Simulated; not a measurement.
# HfO2: a short molecular-dynamics run, part 2 of 2

A trajectory of HfO2, a randomly packed cell with 12 atoms that was not relaxed first: 60 steps of 0.5 fs under a Langevin thermostat at 1200 K.

DFT PBE, plane waves, PAW, scalar-relativistic, no spin polarisation.

### 4 The trajectory

One step in 4; energies are changes from step 0; msd is the mean square displacement from the start, the centre of mass held:

| time (fs) | T (K) | potential energy change (meV/atom) | msd O (Å²) | msd Hf (Å²) |
| --- | --- | --- | --- | --- |
| 0.0 | 1100 | 0.0 | 0.000 | 0.000 |
| 2.0 | 1490 | -43.2 | 0.001 | 0.000 |
| 4.0 | 2356 | -142.9 | 0.004 | 0.000 |
| 6.0 | 3187 | -285.6 | 0.011 | 0.001 |
| 8.0 | 4361 | -453.7 | 0.024 | 0.002 |
| 10.0 | 5302 | -630.9 | 0.046 | 0.002 |
| 12.0 | 6272 | -799.1 | 0.079 | 0.004 |
| 14.0 | 7404 | -941.7 | 0.126 | 0.005 |
| 16.0 | 7925 | -1045.6 | 0.189 | 0.006 |
| 18.0 | 7833 | -1095.7 | 0.265 | 0.008 |
| 20.0 | 7882 | -1093.4 | 0.353 | 0.009 |
| 22.0 | 7054 | -1057.8 | 0.449 | 0.011 |
| 24.0 | 6523 | -1034.0 | 0.544 | 0.013 |
| 26.0 | 6339 | -1032.2 | 0.635 | 0.014 |
| 28.0 | 6414 | -1063.4 | 0.721 | 0.016 |
| 30.0 | 6997 | -1156.9 | 0.799 | 0.018 |

time (fs), T (K) and a bar:
```
      0.0       1100 
      1.5       1424 #
      2.5       1716 ###
      4.0       2356 #####
      5.0       2680 #######
      6.5       3475 ##########
      8.0       4361 ##############
      9.0       4868 ################
     10.5       5585 ####################
     11.5       5995 #####################
     13.0       6709 ########################
     14.5       7750 #############################
     15.5       7710 #############################
     17.0       7921 ##############################
     18.5       7875 ##############################
     19.5       7971 ##############################
     21.0       7371 ###########################
     22.0       7054 ##########################
     23.5       6666 ########################
     25.0       6420 #######################
     26.0       6339 #######################
     27.5       6297 #######################
     28.5       6525 ########################
     30.0       6997 ##########################
```

### 5 Positions and forces

Extended XYZ, with forces in eV/Å:

```xyz
12
Lattice="5.785 -0.885 -1.633 -0.105 5.096 -1.375 1.110 1.414 4.624" Properties=species:S:1:pos:R:3:forces:R:3 pbc="T T T" time_fs=4.0 T=2356 dE=-1.7153
O     1.052    2.449    2.394    3.922   -3.934    4.542
O     5.250    3.611    0.595   -0.038    4.949    4.374
O     5.129    1.855    0.429   -4.966   -4.229   -0.013
O     2.574    3.994    1.553    2.614   -1.061    5.084
Hf    4.681    1.323   -1.864    0.468   -0.225    1.118
Hf    1.254    5.989    2.824   -1.291    0.343    0.180
Hf    3.237    1.347    1.807    0.374   -2.766   -1.508
Hf    1.943    2.329   -0.812   -0.623    1.180   -1.570
O     6.098    2.899   -0.838    0.401   -0.525   -6.055
O     4.641    4.903    1.500    2.922    2.354   -0.641
O     1.555    4.672    0.106   -2.973    0.767   -4.981
O     3.289    0.047   -0.198   -0.809    3.148   -0.528
12
Lattice="5.785 -0.885 -1.633 -0.105 5.096 -1.375 1.110 1.414 4.624" Properties=species:S:1:pos:R:3:forces:R:3 pbc="T T T" time_fs=7.5 T=3997 dE=-4.9221
O     1.076    2.434    2.462    3.902   -3.684    4.275
O     5.267    3.660    0.691    0.622    4.088    3.640
O     5.057    1.808    0.416   -4.812   -3.279   -0.022
O     2.623    4.002    1.656    1.514   -0.326    4.678
Hf    4.686    1.311   -1.868    0.542   -0.317    1.180
Hf    1.257    5.991    2.838   -1.292    0.428    0.163
Hf    3.229    1.337    1.809    0.552   -2.694   -1.833
Hf    1.943    2.350   -0.827   -0.667    1.170   -1.997
O     6.109    2.833   -0.906    0.146   -0.409   -4.519
O     4.653    4.921    1.496    3.021    2.265   -0.627
O     1.521    4.649    0.048   -2.472   -0.106   -4.250
O     3.245    0.070   -0.167   -1.057    2.863   -0.687
12
Lattice="5.785 -0.885 -1.633 -0.105 5.096 -1.375 1.110 1.414 4.624" Properties=species:S:1:pos:R:3:forces:R:3 pbc="T T T" time_fs=11.0 T=5825 dE=-8.6073
O     1.129    2.400    2.561    3.537   -3.235    3.611
O     5.290    3.734    0.800    1.181    2.629    2.167
O     4.959    1.743    0.409   -4.253   -1.889    0.444
O     2.680    4.005    1.776    0.378    0.404    3.329
Hf    4.691    1.297   -1.871    0.487   -0.522    1.488
Hf    1.258    5.993    2.853   -1.350    0.576    0.046
Hf    3.221    1.323    1.811    0.865   -2.446   -2.144
Hf    1.941    2.370   -0.840   -0.517    0.783   -1.875
O     6.116    2.750   -1.004   -0.445   -0.496   -2.822
O     4.686    4.959    1.493    2.737    2.197   -0.390
O     1.467    4.625   -0.039   -1.163   -0.470   -2.968
O     3.195    0.114   -0.143   -1.455    2.468   -0.887
12
Lattice="5.785 -0.885 -1.633 -0.105 5.096 -1.375 1.110 1.414 4.624" Properties=species:S:1:pos:R:3:forces:R:3 pbc="T T T" time_fs=15.0 T=7723 dE=-12.0019
O     1.213    2.344    2.701    2.760   -2.179    2.215
O     5.333    3.833    0.924    1.231    0.488    0.316
O     4.813    1.655    0.406   -2.973   -0.220    1.137
O     2.758    4.019    1.925   -0.713    0.882    0.392
Hf    4.697    1.283   -1.871    0.166   -0.779    2.149
Hf    1.257    5.994    2.873   -1.569    0.821   -0.488
Hf    3.213    1.306    1.807    1.330   -2.200   -2.268
Hf    1.937    2.390   -0.855    0.126   -0.085    0.024
O     6.116    2.652   -1.134   -1.575   -1.537   -1.267
O     4.742    5.036    1.491    1.817    2.481    0.140
O     1.393    4.586   -0.164    1.456    0.416   -1.131
O     3.120    0.192   -0.119   -2.056    1.912   -1.219
12
Lattice="5.785 -0.885 -1.633 -0.105 5.096 -1.375 1.110 1.414 4.624" Properties=species:S:1:pos:R:3:forces:R:3 pbc="T T T" time_fs=19.0 T=8030 dE=-13.2008
O     1.309    2.279    2.854    1.996   -0.231   -0.042
O     5.381    3.926    1.061    0.452   -1.865   -1.397
O     4.652    1.568    0.410   -0.964    1.349    1.399
O     2.833    4.037    2.074   -1.619    1.452   -6.175
Hf    4.701    1.272   -1.864   -0.619   -1.319    3.062
Hf    1.253    5.995    2.895   -1.923    0.829   -1.093
Hf    3.209    1.284    1.799    1.511   -2.202   -2.020
Hf    1.934    2.407   -0.869    1.276   -1.218    6.155
O     6.101    2.541   -1.276   -3.186   -3.538    0.304
O     4.817    5.146    1.472    0.309    2.917    0.709
O     1.353    4.549   -0.298    5.298    2.549    1.137
O     3.033    0.284   -0.113   -2.531    1.276   -2.038
12
Lattice="5.785 -0.885 -1.633 -0.105 5.096 -1.375 1.110 1.414 4.624" Properties=species:S:1:pos:R:3:forces:R:3 pbc="T T T" time_fs=22.5 T=7063 dE=-12.5981
O     1.397    2.227    2.984    1.535    2.413   -2.700
O     5.422    3.994    1.168   -1.198   -3.271   -2.117
O     4.512    1.506    0.417    1.468    2.638    1.083
O     2.891    4.054    2.157   -2.044    2.129  -13.098
Hf    4.704    1.265   -1.854   -2.543   -2.812    3.112
Hf    1.248    5.991    2.914   -2.001    0.108   -1.224
Hf    3.205    1.265    1.791    0.963   -2.446   -1.249
Hf    1.932    2.419   -0.878    2.099   -2.183   13.057
O     6.064    2.419   -1.393   -2.498   -3.515    1.762
O     4.886    5.265    1.460   -0.867    2.648    0.765
O     1.352    4.539   -0.412    7.712    3.360    3.832
O     2.941    0.366   -0.142   -2.625    0.932   -3.222
12
Lattice="5.785 -0.885 -1.633 -0.105 5.096 -1.375 1.110 1.414 4.624" Properties=species:S:1:pos:R:3:forces:R:3 pbc="T T T" time_fs=26.0 T=6339 dE=-12.3858
O     1.492    2.197    3.089    1.199    4.959   -5.005
O     5.454    4.028    1.251   -2.210   -4.633   -2.105
O     4.381    1.461    0.421    4.429    3.750   -0.130
O     2.930    4.088    2.145   -1.704    2.049  -12.665
Hf    4.702    1.255   -1.841   -6.994   -5.677    1.552
Hf    1.240    5.989    2.932   -1.799   -1.562   -0.486
Hf    3.204    1.247    1.782   -0.384   -2.958    0.657
Hf    1.932    2.431   -0.880    2.063   -2.240   12.445
O     6.026    2.279   -1.491    2.668    0.596    3.206
O     4.942    5.392    1.447   -1.997    2.929    0.578
O     1.404    4.553   -0.501    7.122    1.643    6.216
O     2.838    0.456   -0.202   -2.394    1.145   -4.263
12
Lattice="5.785 -0.885 -1.633 -0.105 5.096 -1.375 1.110 1.414 4.624" Properties=species:S:1:pos:R:3:forces:R:3 pbc="T T T" time_fs=30.0 T=6997 dE=-13.8822
O     1.593    2.190    3.168    0.453    6.226   -5.851
O     5.484    4.014    1.333   -0.808   -8.922   -1.034
O     4.275    1.452    0.418    6.612    4.440   -1.947
O     2.946    4.148    2.034   -1.359    1.087   -5.222
Hf    4.691    1.240   -1.825  -13.385   -8.055   -1.553
Hf    1.226    5.985    2.952   -2.218   -4.107    0.821
Hf    3.200    1.225    1.774   -1.207   -3.753    3.467
Hf    1.935    2.443   -0.870    1.563   -0.748    4.706
O     6.013    2.137   -1.566   10.483    5.317    4.420
O     4.982    5.561    1.436   -2.997    7.202   -0.074
O     1.509    4.592   -0.558    4.513   -0.499    6.860
O     2.704    0.578   -0.305   -1.649    1.812   -4.592
```

### 6 What came out

This closing draws on all 2 parts.

| quantity | value |
| --- | --- |
| length | 60 steps of 0.5 fs |
| temperature, first and last step | 1100 and 6997 K |
| temperature, second half | mean 7125 K, from 6297 to 8030 K |
| potential energy, second half | -1065 meV/atom from the start |
| mean square displacement, second half | O 0.473, Hf 0.012 Å² |

In words: Against a set 1200 K the second half averages 7125 K, going from 7723 to 6997 K over that half; the potential energy of that half lies 1065 meV/atom under the start, so the atoms have moved to lower-lying arrangements, and the energy set free heats the cell. Over the second half O atoms stand 0.7 Å (root mean square) from where they began, and the farthest move is 1.1 Å. Averages from a run of 30 fs with 12 atoms are rough.

Timing: the run behind this (12 atoms in its input) needed 8.5 min (wall time) on 2 threads (processor not recorded). The command was `dft run input.yaml --threads 2 --pin off --max-ram 2560MiB --backend cpu --events-out ev --progress --plain --runs-dir out`. The program was a development build.
